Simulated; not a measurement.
Two free-standing sheets computed with a plane-wave code: GeF2 (2H monolayer, relaxed with r2SCAN, a = 3.332 Å); TiS2 (1T monolayer, relaxed with r2SCAN, a = 3.425 Å). Levels count from the vacuum; they are Kohn-Sham or hybrid levels of free sheets, without interface dipoles, strain from stacking or quasiparticle shifts. The cells were built from prototypes, so some may not be known phases; spin polarisation is off.

```json
{"level": "r2SCAN", "GeF2 valence top (eV)": "-8.00", "GeF2 conduction bottom (eV)": "-4.92", "TiS2 valence top (eV)": "-6.12", "TiS2 conduction bottom (eV)": "-5.77"}
{"level": "HSE06", "GeF2 valence top (eV)": "-8.60", "GeF2 conduction bottom (eV)": "-4.76", "TiS2 valence top (eV)": "-6.35", "TiS2 conduction bottom (eV)": "-5.51"}
{"level": "PBE0", "GeF2 valence top (eV)": "-9.00", "GeF2 conduction bottom (eV)": "-4.41", "TiS2 valence top (eV)": "-6.67", "TiS2 conduction bottom (eV)": "-5.17"}
```

Task: Work out the band offsets of the pair with HSE06.

Result: Valence offset: -6.35 − (-8.60) = 2.25 eV, with TiS2 on top. Conduction offset: |-4.76 − (-5.51)| = 0.75 eV, with TiS2 lower.

Task: Which type of alignment is that, and where do carriers collect?

Result: Type I: both edges of TiS2 lie inside the gap of GeF2, so electrons and holes collect in TiS2. All levels in the table give this type.

Task: What is the lattice mismatch?

Result: (3.425 − 3.332)/3.332 = +2.8 %, so a stack forms a moiré pattern or strains both layers.

Task: Do the edges of TiS2 straddle the water redox levels at pH 0, −4.44 and −5.67 eV?

Result: The conduction bottom, -5.51 eV, lies 1.07 eV below H⁺/H₂, and the valence top, -6.35 eV, 0.68 eV below O₂/H₂O: no.

The runs are scalar-relativistic, without spin-orbit coupling.

The meshes of the hybrids are coarse, so their gaps aren't converged to the digits shown.

For some runs the program warns that the potential is rough where the density is thin, which bears on empty states near the vacuum.

Time and hardware: 12 timed runs behind this (inputs of 3 atoms) needed 3.7 to 58 s of wall time each (median 20 s), on 2 threads of AMD EPYC 7R13 (Zen 3), plus one NVIDIA H100 GPU for 8 of the runs. Of these: PBE band structure (2 runs), 3.7 to 5.6 s each on 2 threads; r2SCAN relaxation (2 runs), 4.9 to 27 s each on one NVIDIA H100 GPU, with 2 threads; PBE0 single point (2 runs), 25 to 31 s each on one NVIDIA H100 GPU, with 2 threads; PBE relaxation (2 runs), 15 to 58 s each on one NVIDIA H100 GPU, with 2 threads. This isn't a like-for-like benchmark. The hosts were shared, and the program was a development build.
